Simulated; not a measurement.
Trial structure of TaP₂S₂, not yet relaxed:

This is a two-dimensional sheet: the third axis spans vacuum and isn't periodic.

```yaml
crystal:
  periodic: [true, true, false]
  lattice:
    - [3.38273, 0.00000, 0.00000]
    - [-1.69136, 2.92953, 0.00000]
    - [0.00000, 0.00000, 22.00000]
  atoms:
    - { symbol: Ta, position: [0.00000, 0.00000, 0.40467] }
    - { symbol: P, position: [0.33333, 0.66667, 0.61458] }
    - { symbol: P, position: [0.00000, 0.00000, 0.66615] }
    - { symbol: S, position: [0.66667, 0.33333, 0.33385] }
    - { symbol: S, position: [0.66667, 0.33333, 0.47549] }
```

The calculation used DFT PBE+D3(BJ), scalar-relativistic, plane waves, PAW. Cutoff 420 eV; k points 6×6×1 on the computed 5-atom cell (Γ-centred); Gaussian smearing, width 0.10 eV; no spin polarisation.

The zero of energy is the elements' standard structures at the same level; no fitted shifts are applied. The references include black phosphorus.

**Question.** How far from equilibrium is it?

**Answer.** The largest force is 1.16 eV/Å, and the energy is −0.54 eV/atom against the elements. The shortest distance is 2.26 Å.

**Question.** How much does it gain on relaxing, and where does it end?

**Answer.** Relaxing gains under 0.1 eV/atom (the start's value is from the coarse mesh, so the gain is rough) in 10 ionic steps and ends at −0.59 eV/atom on the finer mesh. The symmetry stays p3m1 (No. 69). The area per atom shrinks by 5.3 %, from 2.0 to 1.9 Å². The shortest distance stays 2.26 Å (P–P). In-plane cell: a = 3.293 Å, b = 3.293 Å, γ = 120.0°, thickness 7.01 Å between the outermost nuclei. Ta at height 1.59 Å has 6 S at 2.46–2.48 Å; P at height 5.79 Å has 3 P at 2.26 Å; P at height 7.01 Å has 3 P at 2.26 Å.

The last run used a 12×12×1 mesh for its 5-atom cell and Gaussian smearing of 0.10 eV. Spin–orbit coupling, which can matter for Ta, is left out. An odd number of electrons in the primitive cell allows no gap without spin; a larger cell or a magnetic state could open one. The relaxation can't lower the symmetry of the start. A structure relaxed within its symmetry needn't be a true minimum.

Wall times with 5 atoms in the input, where recorded: PBE+D3(BJ) single point (3 runs), 14 to 47 s each; PBE+D3(BJ) cell relaxation (2 runs), 82 s to 3.1 min each. They ran on one thread of Arm Neoverse N1. Launch command: `dft run input.yaml --threads 1 --pin off --max-ram 2560MiB --backend cpu --events-out ev --progress --plain --runs-dir out`. This isn't a like-for-like benchmark. The hosts were shared with other jobs. The program was a development build.
